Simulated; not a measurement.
Level of theory: DFT PBE, scalar-relativistic, plane waves, PAW. Settings: cutoff 420 eV, Γ-centred meshes spaced at most about 0.3 Å⁻¹, and about 0.25 Å⁻¹ or finer for metals (2π included), Gaussian smearing. No spin polarisation.

Each guess is relaxed in cell and atoms at zero pressure, on a coarse mesh first where it starts far from rest and then on a converged one. The steps can't lower the symmetry of the start, but it can rise. Energies are static (0 K, no zero-point motion).

Two unrelaxed guesses for Lu₄SiF:

Guess 1.

Space group F-43m (No. 216). a = 7.782 Å, b = 7.782 Å, c = 7.782 Å, α = 90.00°, β = 90.00°, γ = 90.00°
```json
{"atom": "Lu", "site": "16e", "symmetry": ".3m", "x": "0.1248", "y": "0.1248", "z": "0.1248"}
{"atom": "Si", "site": "4d", "symmetry": "-43m", "x": "0.2500", "y": "0.2500", "z": "0.7500"}
{"atom": "F", "site": "4b", "symmetry": "-43m", "x": "0.5000", "y": "0.0000", "z": "0.0000"}
```

Guess 2.

Space group P4/mmm (No. 123). a = 4.143 Å, b = 4.143 Å, c = 6.785 Å, α = 90.00°, β = 90.00°, γ = 90.00°
```json
{"atom": "Lu", "site": "2h", "symmetry": "4mm", "x": "0.5000", "y": "0.5000", "z": "0.7959"}
{"atom": "Lu", "site": "2e", "symmetry": "mmm.", "x": "0.5000", "y": "0.0000", "z": "0.5000"}
{"atom": "Si", "site": "1d", "symmetry": "4/mmm", "x": "0.5000", "y": "0.5000", "z": "0.5000"}
{"atom": "F", "site": "1a", "symmetry": "4/mmm", "x": "0.0000", "y": "0.0000", "z": "0.0000"}
```

**Question.** Which guess leads to the lower structure, and by how much?

**Answer.** Guess 1 ends lower, by 204 meV/atom. Guess 1: F-43m at 19.6 Å³/atom → F-43m at 25.9 Å³/atom; Guess 2: P4/mmm at 19.4 Å³/atom → P4/mmm at 38.8 Å³/atom. Counting Lu or Si atoms around F (for each partner element, those within 1.25 times its shortest distance or 1.15 times the sum of covalent radii, where it is the nearest in units of that sum or under 1.3; the shortest distance is added where it is long for a bond), the end of guess 1 has F 12 from 3.5 Å and the end of guess 2 has F 8 from 4.0 Å. End of guess 1. Conventional cell: a = 8.535 Å. Around Lu lie 6 Lu at 2.98–3.05 Å, 3 Si at 3.53 Å and 3 F at 3.54 Å; around Si lie 12 Lu at 3.53 Å and 4 F at 3.70 Å; around F lie 12 Lu at 3.54 Å and 4 Si at 3.70 Å (long contacts). End of guess 2. Conventional cell: a = 5.125 Å, c = 8.862 Å. Lu on a site of symmetry 4mm has 1 Si at 2.68 Å, 1 Lu at 3.50 Å, 4 Lu at 3.71 Å and 4 F at 4.02 Å; Si has 6 Lu at 2.56–2.68 Å; F has 8 Lu at 4.02 Å (long contacts); 1 more site not described.

Ends held by symmetry can be saddle points. Neither end is the lowest form computed: that has space group P-3m1 (No. 164) and lies 1.04 eV/atom below the better end. Even the lowest of the cells shown lies +0.24 eV/atom against the elements. Some types were kept out of the candidates beforehand, so the set may lack a known form.
